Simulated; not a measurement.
# TiH2: a trial structure relaxed

The task: take a trial cell of TiH2 to zero force and stress.

Computed with an electronic-structure code (DFT PBE, scalar-relativistic, plane waves, PAW, unless a step's input says otherwise).

### Step 1. The starting structure

Symmetry: P4/mmm, No. 123, tetragonal system. The conventional cell has a = 3.376 Å, b = 3.376 Å, c = 2.097 Å, α = 90.00°, β = 90.00°, γ = 90.00°. Around Ti (site symmetry 4/mmm) lie 2 Ti at 2.10 Å and 4 H at 2.39 Å. Around H (site symmetry 4/mmm) lie 2 H at 1.05 Å.

Structure file:

```xyz
3
Lattice="3.3755 0.0000 0.0000 0.0000 3.3755 0.0000 0.0000 0.0000 2.0966" Properties=species:S:1:pos:R:3 pbc="T T T"
Ti    1.6878    1.6878    1.0483
H     0.0000    0.0000    1.0483
H     0.0000    0.0000    0.0000
```

Recipe of the guess: random cell by space group and Wyckoff sites (P4/mmm, No. 123). The dimensions are guesses.

### Step 2. The guess as it stands, on a coarse mesh

input.yaml reads:

```yaml
crystal:
  lattice:
    - [3.37554889, 0.0, 0.0]
    - [0.0, 3.37554889, 0.0]
    - [0.0, 0.0, 2.09661856]
  atoms:
    - { symbol: Ti, position: [0.5, 0.5, 0.5] }
    - { symbol: H, position: [0.0, 0.0, 0.5] }
    - { symbol: H, position: [0.0, 0.0, 0.0] }
basis:
  ecutwfc: 420
kpoints:
  mp_grid: { grid: [6, 6, 8] }
hamiltonian:
  xc: pbe
scf:
  occupations: { method: gaussian, width: 0.1 }
  lower_state_search: "off"
output:
  forces: true
  stress: true
  eigenvalues: true
```

The run is started by

```sh
$ dft run input.yaml --threads 1 --pin off --max-ram 2048MiB --backend cpu --events-out ev --progress --plain --runs-dir out
```

The program printed, cut to the lines that bear on the results:

```text
Warning: RAYON_NUM_THREADS=1 ignored (pool sized by the plan → 1); use --threads N
[...]
Pseudopotentials: kind: paw
Pseudopotential: Ti, paw, valence charge 12, recommended cutoff 420 eV (normal), Ti.paw
Pseudopotential: H, paw, valence charge 1, recommended cutoff 420 eV (normal), H.paw
Functional definition: PBE
[...]
Crystal: 3 atoms, lattice volume = 23.890 Å³
Basis set: ecut = 420 eV, 479 PW (Γ), exchange–correlation on 48×48×30 points (8 copies of the dense FFT grid, shifted against one another)
Bands: 11, of which v1, the nominal top of the filled ones, is band 7 counted from 1 (6 counted from 0)
Symmetry: 16 space group operations
Space group: P4/mmm (ITA 123), of the structure as read, at distance tolerance 2.9e-5 Å
k-points: 50 of 288
[...]
SCF iter   1: F=—  HF=-2528.727697 eV  |F-HF|=—  |Δ(HF+E_count)|=         —  Δρ=9.22e-3  dr2=1.24e-2  ethr=1.77e-3  ⟨swp⟩=4.4  Hψ=2889  notcnv=0
[...]
SCF iter   6: F=-2528.726581 eV  HF=-2528.726581 eV  |F-HF|=2.20e-10  |Δ(HF+E_count)|=   3.88e-9  Δρ=1.86e-6  dr2=3.92e-10  ethr=1.86e-10  ⟨swp⟩=1.9  Hψ=1777  notcnv=0
the search or the solves at the SCF's close seem to have found levels that the self-consistency loop had missed (the run counts 2). By its estimate they hold under 1e-12 electrons; where the run keeps them, the occupations were computed again with them
[...]
SCF converged after 6 iterations
Free energy (F): -2528.726581 eV
[...]
E sigma→0 (E₀):  -2528.723418 eV
Entropy (-TS):   -0.006326 eV (-2.109 meV/atom)
Fermi energy:    10.581996 eV
[...]
--- Forces (eV/Å), atoms counted from 1 ---
  atom   1  Ti     0.00000000    -0.00000000     0.00000000
  atom   2  H     -0.00000000    -0.00000000     0.00000000
  atom   3  H     -0.00000000    -0.00000000     0.00000000
[...]
--- Stress (GPa, compression-positive) ---
      -11.454280       0.000000       0.000000
        0.000000     -11.454280       0.000000
        0.000000       0.000000      48.565758
  P = ⅓ Tr σ = 8.5524 GPa (85.524 kbar)
--- Band table (eV; the first three rows and the last of 50) ---
  k-point 0: bands = ["-45.9280", "-22.1182", "-22.1182", "-19.4277", "-1.5355", "9.0165", "9.2920", "12.1848", "12.8392", "16.4118", "16.4118"]
[...]
```

Run time: 1.9 s. Hardware: 1 thread of Arm Neoverse N1, shared host; peak memory 0.27 GiB.

The probe gives pressure 8.6 GPa, largest force 0.00 eV/Å, gap on this mesh none (metal). A cheap, loose relaxation comes first.

### Step 3. Rough relaxation on the coarse mesh

input.yaml: that of step 2 with these lines changed.

```diff
@@ -22 +22,6 @@
   eigenvalues: true
+relax:
+  adjacent_minimum: "off"
+  f_tol: 0.04
+  max_steps: 70
+  cell: { stress_tol: 0.4 }
```

The run is started by

```sh
$ dft run input.yaml --threads 1 --pin off --max-ram 2048MiB --backend cpu --events-out ev --progress --plain --runs-dir out
```

The program printed:

```text
Warning: RAYON_NUM_THREADS=1 ignored (pool sized by the plan → 1); use --threads N
Engine: dft, aarch64-unknown-linux-gnu
[... 4 set-up lines as earlier in the session ...]
  parameter kappa = 0.804
  parameter beta = 0.06672455060314922
  exchange = pbe_x(kappa = kappa, mu = beta*pi^2/3)
  correlation = pbe_c(beta = beta)
Crystal: 3 atoms, lattice volume = 23.890 Å³
Basis set: ecut = 420 eV, 479 PW (Γ), exchange–correlation on 48×48×30 points (8 copies of the dense FFT grid, shifted against one another)
Bands: 11, of which v1, the nominal top of the filled ones, is band 7 counted from 1 (6 counted from 0)
[... 2 set-up lines as earlier in the session ...]
k-points: 50 of 288
Non-local potential: Ti, projectors of the file, l = 0: 3, l = 1: 2, l = 2: 3, l = 3: 1
Non-local potential: H, projectors of the file, l = 0: 2, l = 1: 1
PAW form: soft (Blöchl's): semilocal exchange-correlation on the pseudo side does not see the compensation charge
PAW one-centre angular grid: Ti, 590 points (default); XC on 64 Gauss nodes
PAW one-centre angular grid: H, 110 points (default); XC on 64 Gauss nodes
Initial density: superposition of atomic densities (neutral atoms: chi_scale 0, normalization atom), corrected by the library's trained network
Initial wavefunctions: pseudopotential atomic-orbital guess
Functional: x = pbe(κ = 0.804, μ = 0.2195149727645171), c = pbe(β = 0.06672455060314922)
SCF iter   1: F=—  HF=-2528.727697 eV  |F-HF|=—  |Δ(HF+E_count)|=         —  Δρ=9.22e-3  dr2=1.24e-2  ethr=1.77e-3  ⟨swp⟩=4.4  Hψ=2889  notcnv=0
preconditioner: auto → none  [metal: Δε(μ)=0.014 eV  Ē_g=6.383 eV  σ=0.100 eV  W_gap=0.08  n_scr=4 (ndim 8)  ℏωp=18.6 eV  f_vac=0.000  D(μ)=1.20/eV (n_scr^D=10)  sad-step TF]
SCF iter   2: F=—  HF=-2528.727041 eV  |F-HF|=—  |Δ(HF+E_count)|=   6.56e-4  Δρ=5.62e-3  dr2=5.86e-3  ethr=8.84e-5  ⟨swp⟩=1.0  Hψ=950  notcnv=0
SCF iter   3: F=—  HF=-2528.726624 eV  |F-HF|=—  |Δ(HF+E_count)|=   4.17e-4  Δρ=3.97e-4  dr2=2.05e-5  ethr=4.18e-5  ⟨swp⟩=2.4  Hψ=769  notcnv=0
SCF iter   4: F=—  HF=-2528.726581 eV  |F-HF|=—  |Δ(HF+E_count)|=   4.32e-5  Δρ=7.86e-5  dr2=8.44e-7  ethr=1.46e-7  ⟨swp⟩=2.6  Hψ=898  notcnv=0  defer=1
iter 5 did not close the SCF: its close was put off for the readings that it lacked (scf_convergence_deferred on its scf_iter line)
SCF iter   5: F=-2528.726581 eV  HF=-2528.726581 eV  |F-HF|=7.64e-9  |Δ(HF+E_count)|=   3.12e-7  Δρ=1.34e-5  dr2=2.61e-8  ethr=6.03e-9  ⟨swp⟩=2.8  Hψ=890  notcnv=0  defer=1
SCF iter   6: F=-2528.726581 eV  HF=-2528.726581 eV  |F-HF|=2.20e-10  |Δ(HF+E_count)|=   3.88e-9  Δρ=1.86e-6  dr2=3.92e-10  ethr=1.86e-10  ⟨swp⟩=1.9  Hψ=1777  notcnv=0
the search or the solves at the SCF's close seem to have found levels that the self-consistency loop had missed (the run counts 2). By its estimate they hold under 1e-12 electrons; where the run keeps them, the occupations were computed again with them
SCF 1 converged in 6 iterations: F = -2528.726581 eV  dr2 = 3.92e-10
relax step   1: F+E_penalty+E_count = -2528.72658145 eV  Δ(F+E_penalty+E_count) = +0.000e0 eV  max|allowed force component| = 2.130e-29 eV/Å  Δτ_max = 0.0000 Å  P = +8.552 GPa  Ω = 23.890 Å³  (6 SCF iters, dr2 threshold 1.00e-7 eV, accepted)
Crystal: 3 atoms, lattice volume = 23.467 Å³
Basis set: ecut = 420 eV, 471 PW (Γ), exchange–correlation on 48×48×30 points (8 copies of the dense FFT grid, shifted against one another)
Initial density: handed on by an earlier stage of this run
Initial wavefunctions: those handed on with the density
iter 1 solved again at ethr=1.47e-3 eV; its pass at ethr=3.10e-3 eV (dr2=2.05e-1 eV) is discarded
SCF iter   1: F=—  HF=-2529.187617 eV  |F-HF|=—  |Δ(HF+E_count)|=         —  Δρ=2.48e-2  dr2=2.06e-1  ethr=1.47e-3  ⟨swp⟩=1.0  Hψ=3958  notcnv=0
preconditioner: auto → none  [metal: Δε(μ)=0.035 eV  Ē_g=6.405 eV  σ=0.100 eV  W_gap=0.20  n_scr=4 (ndim 8)  ℏωp=18.8 eV  f_vac=0.000  D(μ)=1.81/eV (n_scr^D=18)]
SCF iter   2: F=—  HF=-2529.138383 eV  |F-HF|=—  |Δ(HF+E_count)|=   4.92e-2  Δρ=5.73e-3  dr2=1.16e-2  ethr=1.47e-3  ⟨swp⟩=2.1  Hψ=763  notcnv=0
SCF iter   3: F=—  HF=-2529.136778 eV  |F-HF|=—  |Δ(HF+E_count)|=   1.61e-3  Δρ=1.59e-3  dr2=2.04e-4  ethr=8.27e-5  ⟨swp⟩=1.4  Hψ=878  notcnv=0
SCF iter   4: F=—  HF=-2529.136828 eV  |F-HF|=—  |Δ(HF+E_count)|=   4.97e-5  Δρ=1.57e-4  dr2=3.85e-6  ethr=1.46e-6  ⟨swp⟩=2.1  Hψ=835  notcnv=0
iter 5 did not close the SCF: its close was put off for the readings that it lacked (scf_convergence_deferred on its scf_iter line)
SCF iter   5: F=-2529.136828 eV  HF=-2529.136828 eV  |F-HF|=8.62e-9  |Δ(HF+E_count)|=   4.20e-7  Δρ=1.81e-5  dr2=2.41e-8  ethr=2.75e-8  ⟨swp⟩=2.9  Hψ=895  notcnv=0
SCF iter   6: F=-2529.136828 eV  HF=-2529.136828 eV  |F-HF|=1.31e-10  |Δ(HF+E_count)|=   1.23e-8  Δρ=2.92e-6  dr2=8.92e-10  ethr=1.72e-10  ⟨swp⟩=1.4  Hψ=1718  notcnv=0
the search or the solves at the SCF's close seem to have found levels that the self-consistency loop had missed (the run counts 1). By its estimate they hold under 1e-12 electrons; where the run keeps them, the occupations were computed again with them
SCF 2 converged in 6 iterations: F = -2529.136828 eV  dr2 = 8.92e-10
relax step   2: F+E_penalty+E_count = -2529.13682834 eV  Δ(F+E_penalty+E_count) = -4.102e-1 eV  max|allowed force component| = 1.755e-29 eV/Å  Δτ_max = 0.0000 Å  P = +3.420 GPa  Ω = 23.467 Å³  energy of the carried Pulay correction = +6.584e-4 eV  (6 SCF iters, dr2 threshold 3.00e-7 eV, accepted)
Crystal: 3 atoms, lattice volume = 22.708 Å³
Basis set: ecut = 420 eV, 463 PW (Γ), exchange–correlation on 48×48×30 points (8 copies of the dense FFT grid, shifted against one another)
iter 1 solved again at ethr=9.15e-4 eV; its pass at ethr=3.10e-3 eV (dr2=1.28e-1 eV) is discarded
SCF iter   1: F=—  HF=-2529.528918 eV  |F-HF|=—  |Δ(HF+E_count)|=         —  Δρ=2.09e-2  dr2=1.29e-1  ethr=9.15e-4  ⟨swp⟩=1.0  Hψ=3892  notcnv=0
preconditioner: auto → none  [metal: Δε(μ)=0.023 eV  Ē_g=6.431 eV  σ=0.100 eV  W_gap=0.13  n_scr=4 (ndim 8)  ℏωp=19.1 eV  f_vac=0.000  D(μ)=2.03/eV (n_scr^D=30)]
SCF iter   2: F=—  HF=-2529.493213 eV  |F-HF|=—  |Δ(HF+E_count)|=   3.57e-2  Δρ=5.32e-3  dr2=9.47e-3  ethr=9.15e-4  ⟨swp⟩=2.1  Hψ=762  notcnv=0
SCF iter   3: F=—  HF=-2529.491251 eV  |F-HF|=—  |Δ(HF+E_count)|=   1.96e-3  Δρ=1.13e-3  dr2=9.71e-5  ethr=6.77e-5  ⟨swp⟩=1.8  Hψ=764  notcnv=0
SCF iter   4: F=—  HF=-2529.491251 eV  |F-HF|=—  |Δ(HF+E_count)|=   4.25e-7  Δρ=1.18e-4  dr2=2.00e-6  ethr=6.94e-7  ⟨swp⟩=2.4  Hψ=948  notcnv=0
iter 5 did not close the SCF: its close was put off for the readings that it lacked (scf_convergence_deferred on its scf_iter line)
SCF iter   5: F=-2529.491251 eV  HF=-2529.491251 eV  |F-HF|=1.51e-8  |Δ(HF+E_count)|=   3.80e-7  Δρ=1.87e-5  dr2=4.26e-8  ethr=1.43e-8  ⟨swp⟩=3.0  Hψ=927  notcnv=0
SCF iter   6: F=-2529.491251 eV  HF=-2529.491251 eV  |F-HF|=4.91e-11  |Δ(HF+E_count)|=   7.06e-9  Δρ=3.11e-6  dr2=1.21e-9  ethr=3.04e-10  ⟨swp⟩=2.4  Hψ=1988  notcnv=0
the search or the solves at the SCF's close seem to have found levels that the self-consistency loop had missed (the run counts 3). By its estimate they hold under 1e-12 electrons; where the run keeps them, the occupations were computed again with them
SCF 3 converged in 6 iterations: F = -2529.491251 eV  dr2 = 1.21e-9
relax step   3: F+E_penalty+E_count = -2529.49125114 eV  Δ(F+E_penalty+E_count) = -3.544e-1 eV  max|allowed force component| = 5.036e-29 eV/Å  Δτ_max = 0.0000 Å  P = +1.763 GPa  Ω = 22.708 Å³  energy of the carried Pulay correction = +1.729e-3 eV  (6 SCF iters, dr2 threshold 3.00e-7 eV, accepted)
[... from here on, the SCF cycles and remarks between the steps are left out ...]
relax step   4: F+E_penalty+E_count = -2529.87008393 eV  Δ(F+E_penalty+E_count) = -3.788e-1 eV  max|allowed force component| = 8.513e-30 eV/Å  Δτ_max = 0.0000 Å  P = +1.888 GPa  Ω = 22.053 Å³  energy of the carried Pulay correction = +2.697e-3 eV  (6 SCF iters, dr2 threshold 3.00e-7 eV, accepted)
relax step   5: F+E_penalty+E_count = -2530.21524409 eV  Δ(F+E_penalty+E_count) = -3.452e-1 eV  max|allowed force component| = 5.913e-29 eV/Å  Δτ_max = 0.0000 Å  P = +2.812 GPa  Ω = 21.248 Å³  energy of the carried Pulay correction = +3.882e-3 eV  (6 SCF iters, dr2 threshold 3.00e-7 eV, accepted)
relax step   6: F+E_penalty+E_count = -2530.40264086 eV  Δ(F+E_penalty+E_count) = -1.874e-1 eV  max|allowed force component| = 6.541e-30 eV/Å  Δτ_max = 0.0000 Å  P = +2.986 GPa  Ω = 20.855 Å³  energy of the carried Pulay correction = +4.557e-3 eV  (6 SCF iters, dr2 threshold 3.00e-7 eV, accepted)
relax step   7: F+E_penalty+E_count = -2530.49078560 eV  Δ(F+E_penalty+E_count) = -8.814e-2 eV  max|allowed force component| = 8.415e-30 eV/Å  Δτ_max = 0.0000 Å  P = +2.084 GPa  Ω = 20.808 Å³  energy of the carried Pulay correction = +4.787e-3 eV  (6 SCF iters, dr2 threshold 3.00e-7 eV, accepted)
relax step   8: F+E_penalty+E_count = -2530.50234651 eV  Δ(F+E_penalty+E_count) = -1.156e-2 eV  max|allowed force component| = 0.000e0 eV/Å  Δτ_max = 0.0000 Å  P = -0.710 GPa  Ω = 21.109 Å³  energy of the carried Pulay correction = +4.511e-3 eV  (6 SCF iters, dr2 threshold 3.00e-7 eV, accepted)
relax step   9: F+E_penalty+E_count = -2530.50269966 eV  Δ(F+E_penalty+E_count) = -3.531e-4 eV  max|allowed force component| = 2.120e-30 eV/Å  Δτ_max = 0.0000 Å  P = +0.534 GPa  Ω = 20.946 Å³  energy of the carried Pulay correction = +4.707e-3 eV  (6 SCF iters, dr2 threshold 3.00e-7 eV, accepted)
relax step  10: F+E_penalty+E_count = -2530.50276506 eV  Δ(F+E_penalty+E_count) = -6.540e-5 eV  max|allowed force component| = 1.063e-29 eV/Å  Δτ_max = 0.0000 Å  P = +0.020 GPa  Ω = 21.018 Å³  energy of the carried Pulay correction = +4.614e-3 eV  (6 SCF iters, dr2 threshold 3.00e-7 eV, accepted)
relax step  11: F+E_penalty+E_count = -2530.59296001 eV  Δ(F+E_penalty+E_count) = -9.019e-2 eV  max|allowed force component| = 1.064e-29 eV/Å  Δτ_max = 0.0000 Å  P = +4.564 GPa  Ω = 21.018 Å³  stress off target by 1.28e1 GPa  SCF on the basis re-selected at this cell (its energy is not comparable with the rows above)  (6 SCF iters)
relax step  12: F+E_penalty+E_count = -2530.63859730 eV  Δ(F+E_penalty+E_count) = -4.564e-2 eV  max|allowed force component| = 1.358e-29 eV/Å  Δτ_max = 0.0000 Å  P = +2.158 GPa  Ω = 21.623 Å³  energy of the carried Pulay correction = -9.418e-4 eV  (6 SCF iters, dr2 threshold 3.00e-7 eV, accepted)
relax step  13: F+E_penalty+E_count = -2530.65329515 eV  Δ(F+E_penalty+E_count) = -1.470e-2 eV  max|allowed force component| = 6.426e-30 eV/Å  Δτ_max = 0.0000 Å  P = +0.781 GPa  Ω = 22.165 Å³  energy of the carried Pulay correction = -1.791e-3 eV  (6 SCF iters, dr2 threshold 3.00e-7 eV, accepted)
relax step  14: F+E_penalty+E_count = -2530.65344751 eV  Δ(F+E_penalty+E_count) = -1.524e-4 eV  max|allowed force component| = 8.217e-32 eV/Å  Δτ_max = 0.0000 Å  P = -0.077 GPa  Ω = 22.323 Å³  energy of the carried Pulay correction = -1.983e-3 eV  (6 SCF iters, dr2 threshold 3.00e-7 eV, accepted)
iter 1 solved again at ethr=3.95e-8 eV; its pass at ethr=3.10e-3 eV (dr2=5.54e-6 eV) is discarded
SCF iter   1: F=—  HF=-2530.656514 eV  |F-HF|=—  |Δ(HF+E_count)|=         —  Δρ=5.90e-4  dr2=5.26e-6  ethr=3.95e-8  ⟨swp⟩=2.1  Hψ=4015  notcnv=0
preconditioner: auto → none  [insulator: Δε(μ)=0.170 eV  Ē_g=6.300 eV  σ=0.100 eV  W_gap=0.77  n_scr=6 (ndim 8)  ℏωp=19.3 eV  f_vac=0.000  D(μ)=0.50/eV (n_scr^D=0)  ε∞_Penn≈10.3]
SCF iter   2: F=—  HF=-2530.656634 eV  |F-HF|=—  |Δ(HF+E_count)|=   1.20e-4  Δρ=2.98e-4  dr2=1.32e-6  ethr=3.76e-8  ⟨swp⟩=2.0  Hψ=630  notcnv=0
SCF iter   3: F=—  HF=-2530.656673 eV  |F-HF|=—  |Δ(HF+E_count)|=   3.89e-5  Δρ=1.02e-5  dr2=1.47e-8  ethr=9.44e-9  ⟨swp⟩=2.0  Hψ=653  notcnv=0
iter 4 did not close the SCF: its close was put off for the readings that it lacked (scf_convergence_deferred on its scf_iter line)
SCF iter   4: F=-2530.656673 eV  HF=-2530.656673 eV  |F-HF|=7.71e-10  |Δ(HF+E_count)|=   4.00e-9  Δρ=2.17e-6  dr2=2.24e-10  ethr=1.05e-10  ⟨swp⟩=2.7  Hψ=829  notcnv=0
iter 5 did not close the SCF: its close was put off for the readings that it lacked (scf_convergence_deferred on its scf_iter line)
SCF iter   5: F=-2530.656673 eV  HF=-2530.656673 eV  |F-HF|=4.68e-11  |Δ(HF+E_count)|=  7.55e-10  Δρ=3.52e-7  dr2=6.40e-12  ethr=1.60e-12  ⟨swp⟩=2.1  Hψ=683  notcnv=0
SCF iter   6: F=-2530.656673 eV  HF=-2530.656673 eV  |F-HF|=4.55e-13  |Δ(HF+E_count)|=  4.87e-11  Δρ=4.83e-8  dr2=3.27e-13  ethr=1.00e-12  ⟨swp⟩=1.6  Hψ=1343  notcnv=0
SCF 15 converged in 6 iterations: F = -2530.656673 eV  dr2 = 3.27e-13
relax step  15: F+E_penalty+E_count = -2530.65667279 eV  Δ(F+E_penalty+E_count) = -3.225e-3 eV  max|allowed force component| = 2.120e-30 eV/Å  Δτ_max = 0.0000 Å  P = +0.031 GPa  Ω = 22.323 Å³  stress off target by 2.98e-1 GPa  SCF on the basis re-selected at this cell (its energy is not comparable with the rows above)  (6 SCF iters)
basis re-selected at this cell: Δ(F+E_penalty+E_count) = -3.225e-3 eV, ΔP = +0.108 GPa vs the last step (what re-selecting the basis moved, of the pressure what is left beyond the Pulay correction that the steps carried, after the strain that the cell walked since its last selection, with what the two solves' SCF thresholds leave and, on support functions, any second-order correction that the steps lacked; it is no measure of the basis error at this ecutwfc). This SCF's stress stands 2.98e-1 GPa from its target on what of the cell is left free (relax.cell.stress_tol is 4.00e-1 GPa) and its largest allowed force component is 2.12e-30 eV/Å (relax.f_tol is 4.00e-2 eV/Å): within both
SCF converged after 6 iterations
Free energy (F): -2530.656673 eV
Harris-Foulkes:  -2530.656673 eV  (|F-HF|=4.55e-13)
Internal energy: -2530.654176 eV  (E = F + TS)
E sigma→0 (E₀):  -2530.655424 eV
Entropy (-TS):   -0.002497 eV (-0.832 meV/atom)
Fermi energy:    11.941547 eV
--- Per-component energies (eV) ---
  E_band       = -170.625025
  E_kinetic    = 301.794962
  E_local      = -917.023970  (includes V_loc(G=0)·N_el)
  E_nonlocal   = 11.986213
  E_hartree    = 376.230165
  E_xc         = -116.224867
  E_vxc        = -146.375705  (∫ρ·V_xc dr)
  E_paw        = -1049.424215  (= ΣΔE_a)
  E_vpaw       = -173.464932  (= ΣTr[D̂ρ^β])
  E_aug_tail   = -0.001943  (compensation charges beyond the density's cutoff)
  E_ewald      = -1137.990521
  E_smearing   = -0.002497  (= −TS)
  E_closure    = 0.000000  (closes the sum)
  Σ components = -2530.656673   (vs F -2530.656673, Δ=0.00e0)
--- Forces (eV/Å), atoms counted from 1 ---
  atom   1  Ti    -0.00000000    -0.00000000     0.00000000
  atom   2  H      0.00000000     0.00000000     0.00000000
  atom   3  H      0.00000000    -0.00000000     0.00000000
  max |Σ_I F_I| component: 3.18e-30 eV/Å
--- Stress (GPa, compression-positive) ---
       -0.101965      -0.000000       0.000000
       -0.000000      -0.101965       0.000000
        0.000000       0.000000       0.297569
  P = ⅓ Tr σ = 0.0312 GPa (0.312 kbar)
--- Band table (eV; the first three rows and the last of 50) ---
  k-point 0: bands = ["-45.0451", "-21.3063", "-20.9329", "-20.9329", "0.6389", "8.9431", "10.3515", "14.5854", "14.5854", "14.9483", "18.3627"]
  k-point 1: bands = ["-45.0403", "-21.3526", "-20.9294", "-20.9294", "0.9028", "8.7794", "10.4100", "14.3930", "14.3930", "14.9603", "16.5404"]
  k-point 2: bands = ["-45.0287", "-21.4631", "-20.9210", "-20.9210", "1.6692", "7.9852", "10.5556", "13.9721", "13.9721", "14.9892", "15.3194"]
  k-point 49: bands = ["-44.8423", "-21.4575", "-21.4575", "-21.4418", "4.9835", "9.1180", "10.3081", "10.3081", "15.3619", "16.1437", "19.1879"]
--- Relaxed structure (13 steps of the walk, 13 accepted, 2 SCFs on fresh bases) ---
  F+E_penalty+E_count = -2530.65667279 eV   max|allowed force component| = 2.120e-30 eV/Å   (the final SCF, on the basis selected at the relaxed cell)
  cell:  # Å, volume = 22.3233 Å³
    - [2.7358702175512883, 1.8904576823280514e-33, 0.0]
    - [1.8904576823280514e-33, 2.735870217551288, 0.0]
    - [0.0, 0.0, 2.9824046558741606]
  atoms:
    - { symbol: Ti, position: [0.5, 0.5, 0.5] }
    - { symbol: H, position: [5.195594688251797e-35, -1.6680599582246776e-36, 0.5] }
    - { symbol: H, position: [-4.777244786411733e-35, -1.9257560686810995e-36, 0.0] }
```

It took 26 s on 1 thread of Arm Neoverse N1, shared host; peak memory 0.28 GiB.

The steps of the relaxation:

| step | E - E(step 1) (eV/cell) | largest force component (eV/Å) | pressure (GPa) | volume (Å³) |
| --- | --- | --- | --- | --- |
| 1 | 0.0000 | 0.0000 | 8.55 | 23.89 |
| 2 | -0.4102 | 0.0000 | 3.42 | 23.47 |
| 3 | -0.7647 | 0.0000 | 1.76 | 22.71 |
| 4 | -1.1435 | 0.0000 | 1.89 | 22.05 |
| 5 | -1.4887 | 0.0000 | 2.81 | 21.25 |
| 6 | -1.6761 | 0.0000 | 2.99 | 20.86 |
| 7 | -1.7642 | 0.0000 | 2.08 | 20.81 |
| 8 | -1.7758 | 0.0000 | -0.71 | 21.11 |
| 9 | -1.7761 | 0.0000 | 0.53 | 20.95 |
| 10 | -1.7762 | 0.0000 | 0.02 | 21.02 |
| 11 | -1.8664 | 0.0000 | 4.56 | 21.02 |
| 12 | -1.9120 | 0.0000 | 2.16 | 21.62 |
| 13 | -1.9267 | 0.0000 | 0.78 | 22.17 |
| 14 | -1.9269 | 0.0000 | -0.08 | 22.32 |
| 15 | -1.9301 | 0.0000 | 0.03 | 22.32 |

Step 1 is the start. Steps 11, 15 each repeat the geometry before them on a plane-wave basis chosen anew, so the energy can jump there without any move.

|  | before | after | change |
| --- | --- | --- | --- |
| a (Å) | 3.376 | 2.736 | -19.0 % |
| b (Å) | 3.376 | 2.736 | -19.0 % |
| c (Å) | 2.097 | 2.982 | +42.2 % |
| volume (Å³/atom) | 7.96 | 7.44 | -6.6 % |
| shortest distance (Å) | 1.048 | 1.491 | +42.2 % |
| space group (0.01 Å) | P4/mmm | P4/mmm | same |

The run keeps the 16 symmetry operations of the start, so it could not have lowered the symmetry.

[end of part 1 of 2]
